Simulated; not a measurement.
An input:

```yaml
crystal:
  lattice:
    - [3.9515900202, 0.0, 0.0]
    - [-1.9757950101, 3.4221773429, 0.0]
    - [0.0, 0.0, 12.9058930061]
  atoms:
    - { symbol: Ca, position: [0.0, 0.0, 0.0] }
    - { symbol: Ca, position: [0.0, 0.0, 0.5] }
    - { symbol: Ca, position: [0.3333333333, 0.6666666667, 0.25] }
    - { symbol: Ca, position: [0.6666666667, 0.3333333333, 0.75] }
hamiltonian:
  xc: pbesol
  pseudopotentials:
    kind: paw
    paw:
      Ca: "pseudopotentials/Ca.paw"
basis:
  ecutwfc: 420
  fft_grid_basis: typed
kpoints:
  mp_grid: { grid: [9, 9, 3], shift: [0, 0, 0] }
magnetization:
  spin_polarized: false
scf:
  occupations: { method: fermi_dirac, width: 0.1 }
relax:
  max_steps: 60
  f_tol: 0.01
  cell: {}
output:
  write_density: true
  write_potential: true
  elf: true
  volumetric_format: npy
```

Terminal output

```
Warning: the record states the generating functional pbe (its physics header spells it `PBE`), which answers neither for hamiltonian.xc's functional nor for the pbesol family's — results may be inconsistent (PPs are generated against a specific XC)
Engine: dft, x86_64-unknown-linux-gnu
Pseudopotentials: kind: paw
Pseudopotential: Ca, paw, valence charge 10, recommended cutoff 420 eV (normal) 
Functional definition: PBEsol
  exchange = pbesol_x
  correlation = pbesol_c
Crystal: 4 atoms, lattice volume = 174.527 Å³
Basis set: ecut = 420 eV, 3451 PW (Γ), exchange–correlation on 54×54×180 points (8 copies of the dense FFT grid, shifted against one another)
Bands: 24, of which v1, the nominal top of the filled ones, is band 20 counted from 1 (19 counted from 0)
Symmetry: 24 space group operations
Space group: P63/mmc (ITA 194), of the structure as read, at distance tolerance 5.6e-5 Å
k-points: 24 of 243
Non-local potential: Ca, projectors of the file, l = 0: 3, l = 1: 2, l = 2: 2
PAW form: soft (Blöchl's): semilocal exchange-correlation on the pseudo side does not see the compensation charge
PAW frozen core: Ca, regenerated for the run's functional, and the local potential with it (the file was generated under x = pbe(κ = 0.804, μ = 0.2195149727645171), c = pbe(β = 0.06672455060314922))
PAW one-centre angular grid: Ca, 110 points (default); XC on 64 Gauss nodes
Initial density: superposition of atomic densities (neutral atoms: chi_scale 0, normalization atom), corrected by the library's trained network
Initial wavefunctions: pseudopotential atomic-orbital guess
Functional: x = pbesol(κ = 0.804, μ = 0.12345679012345678), c = pbesol(β = 0.046)
SCF iter   1: F=—  HF=-7174.957512 eV  |F-HF|=—  |Δ(HF+E_count)|=         —  Δρ=1.99e-3  dr2=7.18e-3  ethr=1.77e-3  ⟨swp⟩=8.2  Hψ=6241  notcnv=0
automatic band count: the SCF goes on with 28 bands, as 24 were too few: the levels above may hold too much charge
SCF iter   2: F=—  HF=-7174.957357 eV  |F-HF|=—  |Δ(HF+E_count)|=   1.55e-4  Δρ=9.47e-4  dr2=1.79e-3  ethr=1.80e-5  ⟨swp⟩=3.0  Hψ=1373  notcnv=0
SCF iter   3: F=—  HF=-7174.956918 eV  |F-HF|=—  |Δ(HF+E_count)|=   4.39e-4  Δρ=2.39e-4  dr2=1.86e-4  ethr=4.47e-6  ⟨swp⟩=3.0  Hψ=1294  notcnv=0
SCF iter   4: F=—  HF=-7174.956880 eV  |F-HF|=—  |Δ(HF+E_count)|=   3.83e-5  Δρ=5.69e-5  dr2=5.82e-6  ethr=4.65e-7  ⟨swp⟩=2.0  Hψ=776  notcnv=0
SCF iter   5: F=—  HF=-7174.956874 eV  |F-HF|=—  |Δ(HF+E_count)|=   5.40e-6  Δρ=1.28e-5  dr2=3.75e-7  ethr=1.45e-8  ⟨swp⟩=2.0  Hψ=1186  notcnv=0
SCF iter   6: F=-7174.956874 eV  HF=-7174.956874 eV  |F-HF|=1.37e-9  |Δ(HF+E_count)|=   1.50e-8  Δρ=1.94e-6  dr2=7.17e-9  ethr=2.50e-10  ⟨swp⟩=8.5  Hψ=3726  notcnv=0
SCF 1 converged in 6 iterations: F = -7174.956874 eV  dr2 = 7.17e-9
relax step   1: F+E_penalty+E_count = -7174.95687417 eV  Δ(F+E_penalty+E_count) = +0.000e0 eV  max|allowed force component| = 8.963e-18 eV/Å  Δτ_max = 0.0000 Å  P = -1.110 GPa  Ω = 174.527 Å³  (6 SCF iters, dr2 threshold 1.00e-7 eV, accepted)
...
basis re-selected at this cell: Δ(F+E_penalty+E_count) = +5.206e-5 eV, ΔP = -0.000 GPa vs the last step (what re-selecting the basis moved, of the pressure what is left beyond the Pulay correction that the steps carried, after the strain that the cell walked since its last selection, with what the two solves' SCF thresholds leave and, on support functions, any second-order correction that the steps lacked; it is no measure of the basis error at this ecutwfc). This SCF's stress stands 1.70e-3 GPa from its target on what of the cell is left free (relax.cell.stress_tol is 5.00e-2 GPa) and its largest allowed force component is 3.41e-17 eV/Å (relax.f_tol is 1.00e-2 eV/Å): within both
SCF converged after 5 iterations
Free energy (F): -7174.999602 eV
Harris-Foulkes:  -7174.999602 eV  (|F-HF|=3.64e-12)
Internal energy: -7174.825578 eV  (E = F + TS)
E sigma→0 (E₀):  -7174.912590 eV
Entropy (-TS):   -0.174024 eV (-43.506 meV/atom)
Fermi energy:    5.142813 eV
--- Per-component energies (eV) ---
  E_band       = -686.958653
  E_kinetic    = 1102.249520
  E_local      = -3353.144418  (includes V_loc(G=0)·N_el)
  E_nonlocal   = 258.928787
  E_hartree    = 1118.667547
  E_xc         = -537.201445
  E_vxc        = -673.079465  (∫ρ·V_xc dr)
  E_paw        = -3346.902885  (= ΣΔE_a)
  E_vpaw       = -259.248184  (= ΣTr[D̂ρ^β])
  E_aug_tail   = -0.000023  (compensation charges beyond the density's cutoff)
  E_ewald      = -2417.897839
  E_core_change = 0.475177  (= ΣΔE_core)
  E_smearing   = -0.174024  (= −TS)
  E_closure    = 0.000000  (closes the sum)
  Σ components = -7174.999602   (vs F -7174.999602, Δ=0.00e0)
--- Forces (eV/Å), atoms counted from 1 ---
  atom   1  Ca     0.00000000     0.00000000     0.00000000
  atom   2  Ca     0.00000000     0.00000000     0.00000000
  atom   3  Ca     0.00000000     0.00000000     0.00000000
  atom   4  Ca     0.00000000    -0.00000000    -0.00000000
  max |Σ_I F_I| component: 6.94e-18 eV/Å
--- Stress (GPa, compression-positive) ---
       -0.000787      -0.000000       0.000000
        0.000000      -0.000787       0.000000
        0.000000       0.000000       0.001698
  P = ⅓ Tr σ = 0.0000 GPa (0.000 kbar)
--- Band table (eV; the first three rows and the last of 24) ---
  k-point 0: bands = ["-36.6266", "-36.6211", "-36.6150", "-36.6094", "-17.7708", "-17.6945", "-17.6904", "-17.6392", "-17.6392", "-17.6313", "-17.6313", "-17.6248", "-17.6248", "-17.6169", "-17.6169", "-17.6125", "1.0299", "2.0680", "2.0718", "4.0908", "4.9733", "6.5442", "6.5579", "7.4133", "7.4133", "7.4626", "7.4626", "7.4759"]
  k-point 1: bands = ["-36.6256", "-36.6231", "-36.6130", "-36.6104", "-17.7604", "-17.7319", "-17.6527", "-17.6379", "-17.6379", "-17.6343", "-17.6343", "-17.6233", "-17.6218", "-17.6218", "-17.6182", "-17.6182", "1.1514", "1.5071", "2.7900", "3.5750", "5.4086", "6.0085", "7.0166", "7.3512", "7.4485", "7.4485", "7.4861", "7.4861"]
  k-point 2: bands = ["-36.6249", "-36.6198", "-36.6137", "-36.6085", "-17.7646", "-17.6965", "-17.6932", "-17.6535", "-17.6437", "-17.6412", "-17.6361", "-17.6348", "-17.6312", "-17.6283", "-17.6193", "-17.6148", "1.2234", "2.2458", "2.2495", "4.2813", "4.9873", "6.4965", "6.5602", "7.1590", "7.2412", "7.2932", "7.5407", "7.5648"]
  k-point 23: bands = ["-36.6085", "-36.6085", "-36.6024", "-36.6024", "-17.7399", "-17.7399", "-17.7362", "-17.7224", "-17.7210", "-17.7210", "-17.7023", "-17.7023", "-17.6641", "-17.6539", "-17.6539", "-17.6501", "5.0029", "5.0029", "5.0063", "5.1657", "5.1657", "5.2416", "5.6499", "5.6499", "6.0463", "6.1096", "6.1096", "6.4447"]
--- Relaxed structure (4 steps of the walk, 4 accepted, 1 SCFs on fresh bases) ---
  F+E_penalty+E_count = -7174.99960164 eV   max|allowed force component| = 3.412e-17 eV/Å   (the final SCF, on the basis selected at the relaxed cell)
  cell:  # Å, volume = 162.8475 Å³
    - [3.854625402032491, -5.674317595319098e-36, 0.0]
    - [-1.9273127010162454, 3.338203520232942, 0.0]
    - [0.0, 0.0, 12.655698774663957]
  atoms:
    - { symbol: Ca, position: [-4.698842787751701e-35, 5.832971059892426e-35, -6.75221114104777e-36] }
    - { symbol: Ca, position: [-4.116823469973537e-35, 6.184708008227648e-35, 0.5] }
    - { symbol: Ca, position: [0.3333333333333333, 0.6666666666666667, 0.25] }
    - { symbol: Ca, position: [0.6666666666666667, 0.33333333333333326, 0.7499999999999999] }
```

Command:

```sh
dft run input.yaml --threads 2 --pin off --max-ram 5120MiB --backend cpu --events-out ev --progress --plain --runs-dir out
```

On 2 threads of Intel(R) Xeon(R) Platinum 8488C (Sapphire Rapids) (shared host) this took about 9.2 s of wall time and 18 s of CPU time.
